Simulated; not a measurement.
## ThN in the rocksalt structure

Level of theory: DFT, r²SCAN, scalar-relativistic, no spin polarisation; plane waves to 500 eV with PAW datasets, Γ-centred 12×12×12 mesh, 0.05 eV Gaussian smearing; PAW files: the program's generated set soft_2.

```
Th N
1.0
     0.00000    2.58462    2.58462
     2.58462    0.00000    2.58462
     2.58462    2.58462    0.00000
Th N
1 1
Cartesian
  2.5846 2.5846 2.5846
  0.0000 0.0000 0.0000
```

The start was a prototype's sites filled with these elements; the Crystallography Open Database holds the compound in this structure.

The cell is relaxed to zero pressure at this level.

Path: Γ–X–U | K–Γ–L–W–X, with Γ = (0.000, 0.000, 0.000), X = (0.500, 0.000, 0.500), U = (0.625, 0.250, 0.625), K = (0.375, 0.375, 0.750), L = (0.500, 0.500, 0.500), W = (0.500, 0.250, 0.750) in reciprocal vectors of the calculation's cell.

Is it a metal or an insulator, and if it has a gap, where are the band edges on this path?

A metal: bands cross the Fermi level.

Bands as a text map, energy in eV from the Fermi level (dashes), each leg drawn with the same width:
```
  4.71 |   **************** **    ***      *       *****
  4.32 | ***       ***     * ** **       **        **   
  3.93 |***           **********************     **     
  3.54 | **  *****************    **********************
  3.14 |   ******************      *     **     ********
  2.75 |   *********         *    *        *************
  2.36 |  **        ***** ****   *   *******       **   
  1.96 | **           *****   * ** **  ***        *     
  1.57 |*                * ****** *   *  **      *      
  1.18 |**               *   *****   *     **           
  0.79 |                      * *   *       *** *       
  0.39 | *                *      * *           **       
  0.00 |----------------*--***----*---------------------
 -0.39 |  *           **                         *      
 -0.79 |             *                            *     
 -1.18 |   *        *                              *    
 -1.57 |    *  ******                              *****
 -1.96 |     **  **  ****                       ***  *  
 -2.36 |     ******      *                   ******* ***
 -2.75 |   **    ****     *                 *       **  
 -3.14 |***  *     *****   *******          *       *   
 -3.54 | *           *  *    *   **        *       *    
 -3.93 |    *         **    **    **      *       *     
 -4.32 |  *             ****        **   **    ***      
 -4.71 |   *             *  *      *  ***   ***         
 -5.11 |                  **        *     **            
 -5.50 |                             *   *              
 -5.89 |                              ***               
        Γ      X      UK       Γ       L       W       X
```

The calculation's cell holds 17 valence electrons, an odd number. Without magnetic order each band takes two, so one stays part-filled and the crystal must be a metal. (Only strong correlation, outside this picture, could make a Mott insulator of it.) A formal count (Th⁴⁺, N³⁻) leaves 1 electron a formula unit beyond the anions' closed shells. It goes into the bands above the anion p states, which fits the metal found.

These numbers lack spin–orbit coupling. Spin polarisation wasn't tried.

Cost: a run of the r2SCAN single point behind this (2 atoms in its input) took 22 s on 2 threads (processor not recorded). The command was `dft run input.yaml --threads 2 --pin off --max-ram 2662MiB --backend cpu --events-out ev --progress --plain --runs-dir out`. The program was a development build.
